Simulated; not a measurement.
The elements of this relaxed trial crystal are hidden behind letters.

```
lattice vectors (Å)
   0.0000    6.0916    6.0916
   6.0916    0.0000    6.0916
   6.0916    6.0916    0.0000
fractional positions
X 0.7500 0.7500 0.7500
X 0.1124 0.1124 0.6628
X 0.6628 0.1124 0.1124
X 0.1124 0.1124 0.1124
X 0.1124 0.6628 0.1124
Z 0.8798 0.3606 0.8798
Z 0.3606 0.8798 0.8798
Z 0.8798 0.8798 0.8798
Z 0.8798 0.8798 0.3606
Z 0.2500 0.2500 0.2500
```

These are results of DFT PBE, scalar-relativistic, plane waves, PAW, not measurements. Settings of the last relaxation (10-atom cell): 420 eV, 4×4×4 k points, Gaussian smearing of 0.02 eV, no spin polarisation.

```
Space group                               : F-43m (No. 216)
Conventional cell                         : a = 12.183 Å
Volume per atom                           : 45.21 Å³
Density                                   : 2.79 g/cm³
Formation energy                          : −0.773 eV/atom
Gap on the 4×4×4 mesh of the 10-atom cell : 2.22 eV
```

Energies are uncorrected and count from the elements' standard states at the same level.

Q: X is an s-block element of period 3 and Z is a p-block element of period 5. Which elements are they?

A: X = Mg, Z = Te, so the formula is MgTe. Density times volume gives a mean mass of 2.79 × 45.21/1.6605 = 76.0 u per atom, and this set has 76.0 u. Among the elements that the hints allow, noble gases aside, only these give it. Mg on a site of symmetry -43m is surrounded by 4 Te at 2.74 Å; Mg on a site of symmetry 3m is surrounded by 4 Te at 2.84–2.90 Å; around Te on a site of symmetry 3m lie 4 Mg at 2.74–2.84 Å; 1 more site not described.

Spin–orbit coupling, which can matter for Te, is left out. Kohn–Sham gaps at this level usually fall short of measured ones. The missing spin–orbit coupling can work the other way here. A later test with randomly moved atoms came back to the same energy, though modes that don't fit the test's cell weren't probed.

Wall time of the runs with 10 atoms in the input, where recorded: PBE single point, 19 s; PBE cell relaxation (2 runs), 51 s to 2.4 min each. They ran on one thread of Arm Neoverse V1. Launch command: `dft run input.yaml --threads 1 --pin off --max-ram 2560MiB --backend cpu --events-out ev --progress --plain --runs-dir out`. This isn't a like-for-like benchmark. The hosts were shared, so the times are rough. The program was a development build.
